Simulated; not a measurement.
# N on Ni(100): change of the work function

How does N on the hollow site change the work function of Ni(100) as the layer fills?

Program: an electronic-structure code. Level of theory: plane-wave DFT, PBE, built-in PAW. Results are calculated unless marked as measured.

Report form: the programs' logs are mostly left out.

## 1. The structure

The cell holds 4 atoms: 4 Ni. Its edges and angles: a = 2.489 Å, b = 2.489 Å, c = 23.280 Å, α = 90.0°, β = 90.0°, γ = 90.0°. Vacuum lies along c.

## 2. The clean slab

The bare slab comes first, as the zero from which every change is counted. The two lowest layers are held at bulk places and the upper ones relax. The dipole correction removes the false field that a one-sided slab makes across the periodic vacuum, so each face gets a flat vacuum level of its own.

File input.yaml:

```yaml
crystal:
  lattice:
    - [2.4890158698, 0.0, 0.0]
    - [0.0, 2.4890158698, 0.0]
    - [0.0, 0.0, 23.28]
  atoms:
    - { symbol: Ni, position: [0.5, 0.5, 0.3865979381], spin: 0.7 }
    - { symbol: Ni, position: [0.0, 0.0, 0.4621993127], spin: 0.7 }
    - { symbol: Ni, position: [0.5, 0.5, 0.5378006873], spin: 0.7 }
    - { symbol: Ni, position: [0.0, 0.0, 0.6134020619], spin: 0.7 }
magnetization:
  spin_polarized: true
kpoints:
  mp_grid: { grid: [12, 12, 1] }
hamiltonian:
  xc: pbe
scf:
  occupations: { method: fermi_dirac, width: 0.1 }
  convergence: { dr2_threshold: 1.0e-08 }
efield:
  axis: 3
  dipole_correction: true
  ramp_position: 0.97
  ramp_width: 0.06
relax:
  f_tol: 0.02
  max_steps: 60
  constraints: [{ sites: [0, 1] }]
output:
  write_potential: true
  write_density: true
  volumetric_format: npy
```

The run is started by

```bash
$ dft run input.yaml --threads 4 --pin off --max-ram 16384MiB --backend cpu --events-out ev --progress --plain --runs-dir out
```

Wall time 44 s (4 threads of Arm Neoverse V1, shared host); peak memory 0.6 GiB.

Relaxation path:

```tsv
step	energy less that of the first step (eV)	largest force component (eV/Å)
1	0.0000	0.3940
2	-0.0065	0.2673
3	-0.0113	0.0164
```

Forces are held to the 8 operations that the run works with; a distortion that breaks them can't arise in this run.

The atoms that moved most (Å):

```tsv
atom	dx	dy	dz	length
Ni4	0.000	0.000	-0.044	0.044
Ni3	0.000	0.000	0.022	0.022
```

Numbers from this step:

```
energy at zero smearing   : -23357.1315 eV
total moment              : 2.748 μB
site moments              : 0.7629, 0.6930, 0.6964, 0.7580 μB
work function, upper face : 4.883 eV
dipole along the normal   : 5.64e-6 e·Å
```

Running mean over 1.76 Å of the planar mean; the ramp of the sawtooth is left out. The electron's electrostatic potential energy less the Fermi level by z:

```tsv
z (Å)	electron's electrostatic potential energy less the Fermi level (eV)
3.0	4.88
3.5	4.88
4.0	4.88
4.5	4.88
5.0	4.88
5.5	4.87
6.0	4.84
6.5	4.74
7.0	4.38
7.5	2.92
8.0	-1.70
8.5	-7.37
9.0	-9.86
9.5	-10.2
10.0	-10.3
10.5	-10.3
11.0	-10.3
11.5	-10.1
12.0	-10.2
12.5	-10.4
13.0	-10.9
13.5	-11.0
14.0	-10.5
14.5	-9.08
15.0	-4.60
15.5	1.15
16.0	3.97
16.5	4.63
17.0	4.81
17.5	4.86
18.0	4.88
18.5	4.88
19.0	4.88
19.5	4.88
20.0	4.88
```

Site moment by atom:

```tsv
atom	site moment (μB)
Ni1	0.763
Ni2	0.693
Ni3	0.696
Ni4	0.758
```

The relaxation took 3 steps and lowered the energy by 0.011 eV; the largest force on the free atoms ends at 0.016 eV/Å.

The work function of the upper face is 4.88 eV.

## 3. Adsorbate added, k-mesh 4×4×1, coverage 0.111 ML

System of this step: Ni36N (N/Ni(100)). The cell holds 37 atoms: 36 Ni and 1 N. Cell: a = 7.467 Å, b = 7.467 Å, c = 24.203 Å, α = 90.0°, β = 90.0°, γ = 90.0°. Vacuum lies along c.

The clean slab as it ended is repeated in the plane and the adsorbate is set on one face; the cell's size fixes the coverage, and the k-mesh shrinks with it to keep the sampling density about even. Adsorbate and upper layers relax, since the dipole depends on the height.

File input.yaml:

```yaml
crystal:
  lattice:
    - [7.4670476094, 0.0, 0.0]
    - [0.0, 7.4670476094, 0.0]
    - [0.0, 0.0, 24.2033365698]
  atoms:
    - { symbol: Ni, position: [0.1666666667, 0.1666666667, 0.3718495578], spin: 0.76 }
    - { symbol: Ni, position: [0.0, 0.0, 0.4445668046], spin: 0.69 }
    - { symbol: Ni, position: [0.1666666667, 0.1666666667, 0.5181991719], spin: 0.7 }
    - { symbol: Ni, position: [0.0, 0.0, 0.5881677332], spin: 0.76 }
    - { symbol: Ni, position: [0.1666666667, 0.5, 0.3718495578], spin: 0.76 }
    - { symbol: Ni, position: [0.0, 0.3333333333, 0.4445668046], spin: 0.69 }
    - { symbol: Ni, position: [0.1666666667, 0.5, 0.5181991719], spin: 0.7 }
    - { symbol: Ni, position: [0.0, 0.3333333333, 0.5881677332], spin: 0.76 }
[... 24 atom lines left out ...]
    - { symbol: Ni, position: [0.8333333333, 0.8333333333, 0.3718495578], spin: 0.76 }
    - { symbol: Ni, position: [0.6666666667, 0.6666666667, 0.4445668046], spin: 0.69 }
    - { symbol: Ni, position: [0.8333333333, 0.8333333333, 0.5181991719], spin: 0.7 }
    - { symbol: Ni, position: [0.6666666667, 0.6666666667, 0.5881677332], spin: 0.76 }
    - { symbol: "N", position: [0.1666666667, 0.1666666667, 0.6281504422] }
magnetization:
  spin_polarized: true
kpoints:
  mp_grid: { grid: [4, 4, 1] }
hamiltonian:
  xc: pbe
scf:
  occupations: { method: fermi_dirac, width: 0.1 }
  convergence: { dr2_threshold: 1.0e-08 }
efield:
  axis: 3
  dipole_correction: true
  ramp_position: 0.97
  ramp_width: 0.06
relax:
  f_tol: 0.02
  max_steps: 60
  constraints:
    - { sites: [0, 1, 4, 5, 8, 9, 12, 13, 16, 17, 20, 21, 24, 25, 28, 29, 32, 33] }
output:
  write_potential: true
  write_density: true
  volumetric_format: npy
```

Wall time 59 min (4 threads); peak memory 11 GiB; 3.8 h of CPU time.

The steps of the relaxation:

```tsv
step	energy less that of the first step (eV)	largest force component (eV/Å)
1	0.0000	2.7127
2	-0.3139	2.0593
3	-0.6790	0.2221
4	-0.7039	0.2502
5	-0.7235	0.0802
6	-0.7258	0.0484
7	-0.7270	0.0087
```

Forces are held to the 8 operations that the run works with; a distortion that breaks them can't arise in this run.

The atoms that moved most (Å):

```tsv
atom	dx	dy	dz	length
N37	0.000	0.000	-0.511	0.511
Ni4	-0.023	-0.023	0.078	0.084
Ni16	0.023	-0.023	0.078	0.084
Ni8	-0.023	0.023	0.078	0.084
Ni20	0.023	0.023	0.078	0.084
Ni3	0.000	0.000	-0.027	0.027
Ni27	-0.016	0.000	-0.019	0.025
Ni11	0.000	-0.016	-0.019	0.025
```

The relaxed structure:

```cif
data_structure
_symmetry_space_group_name_H-M 'P 1'
_symmetry_Int_Tables_number 1
_cell_length_a 7.4670
_cell_length_b 7.4670
_cell_length_c 24.2033
_cell_angle_alpha 90.000
_cell_angle_beta 90.000
_cell_angle_gamma 90.000
_cell_volume 1349.50
loop_
_atom_site_label
_atom_site_type_symbol
_atom_site_fract_x
_atom_site_fract_y
_atom_site_fract_z
_atom_site_occupancy
Ni1 Ni 0.16667 0.16667 0.37185 1
Ni2 Ni 0.00000 0.00000 0.44457 1
Ni3 Ni 0.16667 0.16667 0.51707 1
Ni4 Ni 0.99697 0.99697 0.59139 1
Ni5 Ni 0.16667 0.50000 0.37185 1
Ni6 Ni 0.00000 0.33333 0.44457 1
Ni7 Ni 0.16667 0.50213 0.51740 1
Ni8 Ni 0.99697 0.33636 0.59139 1
Ni9 Ni 0.16667 0.83333 0.37185 1
Ni10 Ni 0.00000 0.66667 0.44457 1
Ni11 Ni 0.16667 0.83120 0.51740 1
Ni12 Ni 0.00075 0.66667 0.58822 1
Ni13 Ni 0.50000 0.16667 0.37185 1
Ni14 Ni 0.33333 0.00000 0.44457 1
Ni15 Ni 0.50213 0.16667 0.51740 1
Ni16 Ni 0.33636 0.99697 0.59139 1
Ni17 Ni 0.50000 0.50000 0.37185 1
Ni18 Ni 0.33333 0.33333 0.44457 1
Ni19 Ni 0.49951 0.49951 0.51832 1
Ni20 Ni 0.33636 0.33636 0.59139 1
Ni21 Ni 0.50000 0.83333 0.37185 1
Ni22 Ni 0.33333 0.66667 0.44457 1
Ni23 Ni 0.49951 0.83382 0.51832 1
Ni24 Ni 0.33259 0.66667 0.58822 1
Ni25 Ni 0.83333 0.16667 0.37185 1
Ni26 Ni 0.66667 0.00000 0.44457 1
Ni27 Ni 0.83120 0.16667 0.51740 1
Ni28 Ni 0.66667 0.00075 0.58822 1
Ni29 Ni 0.83333 0.50000 0.37185 1
Ni30 Ni 0.66667 0.33333 0.44457 1
Ni31 Ni 0.83382 0.49951 0.51832 1
Ni32 Ni 0.66667 0.33259 0.58822 1
Ni33 Ni 0.83333 0.83333 0.37185 1
Ni34 Ni 0.66667 0.66667 0.44457 1
Ni35 Ni 0.83382 0.83382 0.51832 1
Ni36 Ni 0.66667 0.66667 0.58810 1
N37 N 0.16667 0.16667 0.60706 1
```

Numbers from this step:

```
energy at zero smearing        : -210599.1459 eV
total moment                   : 22.50 μB
work function, upper face      : 4.988 eV
work function, lower face      : 4.892 eV
dipole along the normal        : -0.02951 e·Å
step between the vacuum levels : 0.09580 eV
```

Running mean over 1.76 Å of the planar mean; the ramp of the sawtooth is left out. The electron's electrostatic potential energy less the Fermi level by z:

```tsv
z (Å)	electron's electrostatic potential energy less the Fermi level (eV)
3.0	4.89
3.5	4.89
4.0	4.89
4.5	4.89
5.0	4.89
5.5	4.88
6.0	4.85
6.5	4.75
7.0	4.39
7.5	2.94
8.0	-1.71
8.5	-7.40
9.0	-9.86
9.5	-10.2
10.0	-10.3
10.5	-10.3
11.0	-10.3
11.5	-10.2
12.0	-10.3
12.5	-10.4
13.0	-10.5
13.5	-10.7
14.0	-10.8
14.5	-9.96
15.0	-5.64
15.5	0.482
16.0	3.89
16.5	4.71
17.0	4.91
17.5	4.97
18.0	4.98
18.5	4.99
19.0	4.99
19.5	4.99
20.0	4.99
20.5	4.99
21.0	4.99
```

Site moment by element, in μB:

```tsv
element	atoms	mean	spread (r.m.s.)	least	largest
Ni	36	0.660	0.136	0.290	0.763
N	1	0.014	0.000	0.014	0.014
```

The atoms farthest from the mean of their element:

```tsv
atom	x, y, z (Å)	site moment (μB)
Ni4	-0.02, -0.02, 14.31	0.290
Ni16	2.51, -0.02, 14.31	0.290
Ni20	2.51, 2.51, 14.31	0.290
Ni8	-0.02, 2.51, 14.31	0.290
Ni17	3.73, 3.73, 9.00	0.763
Ni33	6.22, 6.22, 9.00	0.763
Ni21	3.73, 6.22, 9.00	0.763
Ni29	6.22, 3.73, 9.00	0.763
```

The relaxation took 7 steps and lowered the energy by 0.73 eV; the largest force on the free atoms ends at 0.0087 eV/Å.

The covered face has 4.99 eV, +0.11 eV against the clean one; the bare back face has moved by +0.01 eV, a measure of how thin the slab is.

## 4. The covered slab, k-mesh 6×6×1, coverage 0.25 ML

System of this step: Ni16N (N/Ni(100)). The cell holds 17 atoms: 16 Ni and 1 N. Cell: a = 4.978 Å, b = 4.978 Å, c = 24.203 Å, α = 90.0°, β = 90.0°, γ = 90.0°. Vacuum lies along c.

Another coverage, to see how the dipoles act on each other as their distance changes.

File input.yaml:

```yaml
crystal:
  lattice:
    - [4.9780317396, 0.0, 0.0]
    - [0.0, 4.9780317396, 0.0]
    - [0.0, 0.0, 24.2033365698]
  atoms:
    - { symbol: Ni, position: [0.25, 0.25, 0.3718495578], spin: 0.76 }
    - { symbol: Ni, position: [0.0, 0.0, 0.4445668046], spin: 0.69 }
    - { symbol: Ni, position: [0.25, 0.25, 0.5181991719], spin: 0.7 }
    - { symbol: Ni, position: [0.0, 0.0, 0.5881677332], spin: 0.76 }
    - { symbol: Ni, position: [0.25, 0.75, 0.3718495578], spin: 0.76 }
    - { symbol: Ni, position: [0.0, 0.5, 0.4445668046], spin: 0.69 }
    - { symbol: Ni, position: [0.25, 0.75, 0.5181991719], spin: 0.7 }
    - { symbol: Ni, position: [0.0, 0.5, 0.5881677332], spin: 0.76 }
    - { symbol: Ni, position: [0.75, 0.25, 0.3718495578], spin: 0.76 }
    - { symbol: Ni, position: [0.5, 0.0, 0.4445668046], spin: 0.69 }
    - { symbol: Ni, position: [0.75, 0.25, 0.5181991719], spin: 0.7 }
    - { symbol: Ni, position: [0.5, 0.0, 0.5881677332], spin: 0.76 }
    - { symbol: Ni, position: [0.75, 0.75, 0.3718495578], spin: 0.76 }
    - { symbol: Ni, position: [0.5, 0.5, 0.4445668046], spin: 0.69 }
    - { symbol: Ni, position: [0.75, 0.75, 0.5181991719], spin: 0.7 }
    - { symbol: Ni, position: [0.5, 0.5, 0.5881677332], spin: 0.76 }
    - { symbol: "N", position: [0.25, 0.25, 0.6281504422] }
magnetization:
  spin_polarized: true
kpoints:
  mp_grid: { grid: [6, 6, 1] }
hamiltonian:
  xc: pbe
scf:
  occupations: { method: fermi_dirac, width: 0.1 }
  convergence: { dr2_threshold: 1.0e-08 }
efield:
  axis: 3
  dipole_correction: true
  ramp_position: 0.97
  ramp_width: 0.06
relax:
  f_tol: 0.02
  max_steps: 60
  constraints: [{ sites: [0, 1, 4, 5, 8, 9, 12, 13] }]
output:
  dos: { projected: true, e_range: [-8, 4] }
  write_potential: true
  write_density: true
  volumetric_format: npy
  elf: true
```

Elapsed: 14 min, on 4 threads; peak memory 3.6 GiB; 55 min of CPU time.

Relaxation path:

```tsv
step	energy less that of the first step (eV)	largest force component (eV/Å)
1	0.0000	2.7622
2	-0.3168	2.0881
3	-0.6870	0.2942
4	-0.7143	0.2598
5	-0.7370	0.0827
6	-0.7394	0.0478
7	-0.7406	0.0148
```

The run keeps the 8 symmetry operations that it works with, so distortions that break them were not tested.

The atoms that moved most (Å):

```tsv
atom	dx	dy	dz	length
N17	0.000	0.000	-0.534	0.534
Ni4	-0.023	-0.023	0.077	0.084
Ni12	0.023	-0.023	0.077	0.084
Ni8	-0.023	0.023	0.077	0.084
Ni16	0.023	0.023	0.077	0.084
Ni7	0.000	0.000	-0.035	0.035
Ni11	0.000	0.000	-0.035	0.035
Ni3	0.000	0.000	-0.031	0.031
```

The relaxed structure:

```xyz
17
Lattice="4.9780 0.0000 0.0000 0.0000 4.9780 0.0000 0.0000 0.0000 24.2033" Properties=species:S:1:pos:R:3
Ni    1.2445    1.2445    9.0000
Ni    0.0000    0.0000   10.7600
Ni    1.2445    1.2445   12.5109
Ni   -0.0235   -0.0235   14.3128
Ni    1.2445    3.7335    9.0000
Ni    0.0000    2.4890   10.7600
Ni    1.2445    3.7335   12.5067
Ni   -0.0235    2.5125   14.3128
Ni    3.7335    1.2445    9.0000
Ni    2.4890    0.0000   10.7600
Ni    3.7335    1.2445   12.5067
Ni    2.5125   -0.0235   14.3128
Ni    3.7335    3.7335    9.0000
Ni    2.4890    2.4890   10.7600
Ni    3.7335    3.7335   12.5547
Ni    2.5125    2.5125   14.3128
N     1.2445    1.2445   14.6695
```

This step gave:

```yaml
energy_at_zero_smearing: -93813.5099 eV
total_moment: 8.760 μB
work_function_upper_face: 5.090 eV
work_function_lower_face: 4.894 eV
dipole_along_the_normal: -0.02688 e·Å
step_between_the_vacuum_levels: 0.1963 eV
```

The density of states has structure finer than the step of the table below, so its rows give means over 0.5 eV, whole bins alone (the curve runs from -8 to 1.98 eV). Peaks (eV: height): total -1.59: 58.2, -1.44: 62.8, -1.38: 52.7, -1.08: 58.9, -0.93: 66.5, -0.84: 55.3, -0.54: 58.8; up -2.14: 37.0, -1.86: 33.8, -1.14: 32.9, -1.08: 30.1, -0.90: 34.5, -0.84: 36.4, -0.60: 38.4; down -1.77: 31.0, -1.59: 33.0, -1.44: 42.4, -1.08: 28.8, -0.96: 35.9, -0.15: 30.7, 0.24: 33.3.

The density of states by energy, zero at the Fermi level; means over each step; values in states/eV a cell:

```tsv
energy (eV)	total	up	down
-7.5	1.70	0.864	0.832
-7.0	2.24	1.24	1.01
-6.5	6.69	3.24	3.45
-6.0	4.14	2.03	2.11
-5.5	4.10	2.05	2.05
-5.0	4.62	2.76	1.86
-4.5	7.53	4.92	2.60
-4.0	16.2	10.4	5.82
-3.5	23.2	14.3	8.92
-3.0	28.6	14.8	13.8
-2.5	31.0	17.6	13.4
-2.0	37.9	21.8	16.0
-1.5	44.8	22.5	22.3
-1.0	51.5	28.9	22.6
-0.5	42.7	19.6	23.1
0.0	28.7	4.73	24.0
0.5	13.2	3.38	9.78
1.0	5.94	2.75	3.19
1.5	5.76	2.96	2.80
```

Projected DOS per atom over height of the atomic layer and energy from the Fermi level. Layers: Ni4 Ni4 Ni4 Ni4N from below.

Ten even steps from '0' (0.02 states/eV) to '9' (4.11 states/eV), each cell a mean:
```
0000
0000
0001
2221
4443
7565
9656
7566
6445
5653
3443
2452
2431
1220
0110
0000
0000
0000
0002
0000
0000
0000
```
Columns: height of the atomic layer (Å) from 9 to 14.4; rows upwards: energy from the Fermi level (eV) from -7.96 to 1.95.

Projected DOS per atom, spin up over height of the atomic layer and energy from the Fermi level. Layers: Ni4 Ni4 Ni4 Ni4N from below.

Values in states/eV, 22 rows by 4 columns, each cell a mean:
```
0.11 0.12 0.12 0.17
0.12 0.15 0.12 0.14
0.13 0.09 0.12 0.17
0.14 0.13 0.13 0.35
0.21 0.21 0.29 0.37
1.12 1.18 1.42 1.29
2.39 1.53 1.39 1.41
1.73 1.23 1.31 1.31
1.65 0.82 0.84 1.16
1.52 1.66 1.48 0.86
0.94 0.96 1.04 0.69
0.67 0.85 1.02 0.61
0.60 1.34 1.14 0.40
0.34 0.74 0.55 0.19
0.19 0.37 0.28 0.12
0.10 0.16 0.17 0.14
0.08 0.13 0.14 0.18
0.06 0.09 0.11 0.18
0.04 0.08 0.08 0.45
0.03 0.07 0.08 0.23
0.01 0.05 0.06 0.06
0.02 0.06 0.06 0.02
```
Columns: height of the atomic layer (Å) from 9 to 14.4; rows upwards: energy from the Fermi level (eV) from -7.96 to 1.95.

Projected DOS per atom, spin down over height of the atomic layer and energy from the Fermi level. Layers: Ni4 Ni4 Ni4 Ni4N from below.

Values in states/eV, 22 rows by 4 columns, each cell a mean:
```
0.13 0.18 0.15 0.15
0.14 0.13 0.13 0.15
0.19 0.18 0.16 0.27
0.97 0.86 0.85 0.42
1.81 1.46 1.45 0.90
1.89 1.06 1.41 1.12
1.72 1.22 1.04 1.39
1.49 1.21 1.20 1.32
0.88 0.96 1.10 0.96
0.85 0.95 0.84 0.69
0.52 0.80 0.74 0.74
0.51 1.15 1.12 0.56
0.27 0.56 0.50 0.24
0.21 0.40 0.30 0.16
0.12 0.19 0.17 0.12
0.07 0.10 0.12 0.12
0.08 0.12 0.13 0.19
0.06 0.09 0.11 0.20
0.04 0.08 0.08 0.47
0.03 0.07 0.07 0.19
0.01 0.05 0.06 0.06
0.02 0.06 0.06 0.02
```
Columns: height of the atomic layer (Å) from 9 to 14.4; rows upwards: energy from the Fermi level (eV) from -7.96 to 1.95.

Site moment by atom:

```tsv
atom	site moment (μB)
Ni1	0.756
Ni2	0.689
Ni3	0.594
Ni4	0.216
Ni5	0.757
Ni6	0.689
Ni7	0.694
Ni8	0.216
Ni9	0.757
Ni10	0.689
Ni11	0.694
Ni12	0.216
Ni13	0.767
Ni14	0.689
Ni15	0.558
Ni16	0.216
N17	0.013
```

Spin density in the ca plane at fractional y = 0.250, with atoms of Ni and N within 0.2 Å of it.

Ten even steps from '0' (0.0 e/Å³) to '9' (2.2 e/Å³), each cell a mean:
```
00000000000000000000000000000000000000000000
00000001000000000100000000000000000000000000
00000028300000005610000000000000000000000000
00000027300000004610000000000000000000000000
00000001000000000100000000000000000000000000
00000000000000000000000000000000000000000000
00000000000000000000000000000000000000000000
00000000000000000000000000000000000000000000
00000013100000002200000000000000000000000000
00000039300000005710000000000000000000000000
00000013100000002200000000000000000000000000
00000000000000000000000000000000000000000000
00000000000000000000000000000000000000000000
```
Columns run along c (16.0 Å, from fractional 0.27 to 0.93 of the cell), rows up along a (5.0 Å). Atoms in or near the plane, at fractional coordinates: Ni at (0.37, 0.25), Ni at (0.52, 0.25), Ni at (0.37, 0.75), Ni at (0.52, 0.75), N at (0.61, 0.25).

Valence density in the ca plane at fractional y = 0.250, with atoms of Ni and N within 0.2 Å of it. It is the smooth field of the valence electrons, not physical close to the nuclei.

Ten steps, logarithmic in the rise over the least value, from '0' (0 e/Å³) to '9' (44 e/Å³), each cell a mean:
```
00000011111111111110010000000000000000000000
00000145421000125531000000000000000000000000
00000379731000158962000000000000000000000000
00000379731000158962000000000000000000000000
00000145421000125531000000000000000000000000
00000011111111111110011000000000000000000000
00000011111111111110111100000000000000000000
00000123211011113321112210000000000000000000
00000268621000147751124421000000000000000000
00000379831000159962134431000000000000000000
00000267621000147741124421000000000000000000
00000123211011112311112210000000000000000000
00000011111111111110111100000000000000000000
```
Columns run along c (16.0 Å, from fractional 0.27 to 0.93 of the cell), rows up along a (5.0 Å). Atoms in or near the plane, at fractional coordinates: Ni at (0.37, 0.25), Ni at (0.52, 0.25), Ni at (0.37, 0.75), Ni at (0.52, 0.75), N at (0.61, 0.25).

Electrostatic potential energy in the ca plane at fractional y = 0.250, with atoms of Ni and N within 0.2 Å of it. With pseudopotentials it is smooth inside the atoms' cores, unlike the true potential.

Ten even steps from '0' (-60 eV) to '9' (7 eV), each cell a mean:
```
99999988899999988889999999999999999999999999
99999742479999863258999999999999999999999999
99998500058999830027999999999999999999999999
99999500058999830027999999999999999999999999
99999742479999863358999999999999999999999999
99999987899999988889999999999999999999999999
99999998999999998899999999999999999999999999
99999865689999986578987799999999999999999999
99999620269999841037862269999999999999999999
99998500058999830017840049999999999999999999
99999620269999841037862269999999999999999999
99999865689999986579988899999999999999999999
99999998999999999899999999999999999999999999
```
Columns run along c (16.0 Å, from fractional 0.27 to 0.93 of the cell; values clipped at the 3rd and 97th percentile), rows up along a (5.0 Å). Atoms in or near the plane, at fractional coordinates: Ni at (0.37, 0.25), Ni at (0.52, 0.25), Ni at (0.37, 0.75), Ni at (0.52, 0.75), N at (0.61, 0.25).

The relaxation took 7 steps and lowered the energy by 0.74 eV; the largest force on the free atoms ends at 0.015 eV/Å.

By hand: a sheet of dipoles makes a step −p/(ε₀A) in the electron's potential. With e/ε₀ = 180.95 V·Å, p = -0.02688 e·Å and A = 24.78 Å², that is −180.95 × (-0.02688) / 24.78 = +0.196 eV, and the two vacuum levels of the run differ by +0.196 eV.

The covered face has 5.09 eV, +0.21 eV against the clean one; the bare back face has moved by +0.01 eV, a measure of how thin the slab is.

(Continued in part 2 of 2.)

[Logs are printed without paths, hosts, clocks, repeated set-up lines and the standing remarks that a program may print on its own settings, such as how far it seeks lower states.]

[Hosts, paths, dates, database ids (printed as entryN), source tags and the programs' standing remarks are cut or masked in the printed files.]

[Maps of the electrostatic potential energy from the program leave out the sawtooth potential of an applied field or a dipole correction, so their vacuum need not be flat; planar profiles and work functions include it.]

[The density of states shown here was stored with 400 of the rows of the run's finer table, so its peaks can read low, often by over a quarter, or be missed, and its means over a window can be off by a tenth or more.]
